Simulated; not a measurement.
input.yaml

```yaml
crystal:
  lattice:
    - [0.0, 2.3651628377, 2.3651628377]
    - [2.3651628377, 0.0, 2.3651628377]
    - [2.3651628377, 2.3651628377, 0.0]
  atoms:
    - { symbol: Cd, position: [0.0, 0.0, 0.0] }
hamiltonian:
  xc: blyp
  pseudopotentials:
    kind: paw
    paw:
      Cd: "pseudopotentials/Cd.paw"
basis:
  ecutwfc: 420
  fft_grid_basis: typed
kpoints:
  mp_grid: { grid: [19, 19, 19], shift: [0, 0, 0] }
magnetization:
  spin_polarized: false
scf:
  occupations: { method: fermi_dirac, width: 0.1 }
```

Terminal output

```
Engine: dft, aarch64-unknown-linux-gnu
Pseudopotentials: kind: paw
Pseudopotential: Cd, paw, valence charge 20, recommended cutoff 420 eV (normal) 
Functional definition: BLYP
  parameter beta = 0.0042
  parameter a = 0.04918
  parameter b = 0.132
  parameter c = 0.2533
  parameter d = 0.349
  exchange = b88_x(beta = beta)
  correlation = lyp_c(a = a, b = b, c = c, d = d)
Crystal: 1 atoms, lattice volume = 26.461 Å³
Basis set: ecut = 420 eV, 531 PW (Γ), exchange–correlation on 48×48×48 points (8 copies of the dense FFT grid, shifted against one another)
Bands: 14, of which v1, the nominal top of the filled ones, is band 10 counted from 1 (9 counted from 0)
Symmetry: 48 space group operations
Space group: Fm-3m (ITA 225), of the structure as read, at distance tolerance 3.0e-5 Å
k-points: 220 of 6859
Non-local potential: Cd, projectors of the file, l = 0: 3, l = 1: 2, l = 2: 2, l = 3: 1
PAW form: soft (Blöchl's): semilocal exchange-correlation on the pseudo side does not see the compensation charge
PAW frozen core: Cd, regenerated for the run's functional, and the local potential with it (the file was generated under x = pbe(κ = 0.804, μ = 0.2195149727645171), c = pbe(β = 0.06672455060314922))
PAW one-centre angular grid: Cd, 590 points (default); XC on 64 Gauss nodes
Initial density: superposition of atomic densities (neutral atoms: chi_scale 0, normalization atom), corrected by the library's trained network
Initial wavefunctions: pseudopotential atomic-orbital guess
Functional: x = b88, c = lyp
SCF iter   1: F=—  HF=-8270.050228 eV  |F-HF|=—  |Δ(HF+E_count)|=         —  Δρ=5.29e-3  dr2=4.32e-3  ethr=1.77e-3  ⟨swp⟩=5.5  Hψ=15937  notcnv=0
SCF iter   2: F=—  HF=-8270.050999 eV  |F-HF|=—  |Δ(HF+E_count)|=   7.70e-4  Δρ=3.12e-3  dr2=2.04e-3  ethr=2.16e-5  ⟨swp⟩=1.2  Hψ=4943  notcnv=0
SCF iter   3: F=—  HF=-8270.052087 eV  |F-HF|=—  |Δ(HF+E_count)|=   1.09e-3  Δρ=2.04e-3  dr2=7.47e-4  ethr=1.02e-5  ⟨swp⟩=2.0  Hψ=4401  notcnv=0
SCF iter   4: F=—  HF=-8270.051863 eV  |F-HF|=—  |Δ(HF+E_count)|=   2.24e-4  Δρ=1.81e-4  dr2=4.61e-6  ethr=3.74e-6  ⟨swp⟩=2.9  Hψ=5279  notcnv=0
SCF iter   5: F=—  HF=-8270.051867 eV  |F-HF|=—  |Δ(HF+E_count)|=   3.94e-6  Δρ=1.75e-5  dr2=5.53e-8  ethr=2.31e-8  ⟨swp⟩=2.0  Hψ=4511  notcnv=0
SCF iter   6: F=-8270.051867 eV  HF=-8270.051867 eV  |F-HF|=1.82e-9  |Δ(HF+E_count)|=   1.09e-7  Δρ=2.06e-6  dr2=5.79e-10  ethr=2.76e-10  ⟨swp⟩=1.0  Hψ=8799  notcnv=0
SCF 1 converged in 6 iterations: F = -8270.051867 eV  dr2 = 5.79e-10
SCF converged after 6 iterations
Free energy (F): -8270.051867 eV
Harris-Foulkes:  -8270.051867 eV  (|F-HF|=1.82e-9)
Internal energy: -8270.039767 eV  (E = F + TS)
E sigma→0 (E₀):  -8270.045817 eV
Entropy (-TS):   -0.012100 eV (-12.100 meV/atom)
Fermi energy:    11.534400 eV
--- Per-component energies (eV) ---
  E_band       = -448.400842
  E_kinetic    = 505.111227
  E_local      = -3247.833045  (includes V_loc(G=0)·N_el)
  E_nonlocal   = 29.131158
  E_hartree    = 1509.474187
  E_xc         = -174.716692
  E_vxc        = -218.350564  (∫ρ·V_xc dr)
  E_paw        = -4099.919543  (= ΣΔE_a)
  E_vpaw       = -535.407064  (= ΣTr[D̂ρ^β])
  E_aug_tail   = 0.000013  (compensation charges beyond the density's cutoff)
  E_ewald      = -2791.367570
  E_core_change = 0.080499  (= ΣΔE_core)
  E_smearing   = -0.012100  (= −TS)
  E_closure    = -0.000000  (closes the sum)
  Σ components = -8270.051867   (vs F -8270.051867, Δ=0.00e0)
```

The run behind this took 2 s on 2 threads of Arm Neoverse V1. The host was shared, and the program was a development build.
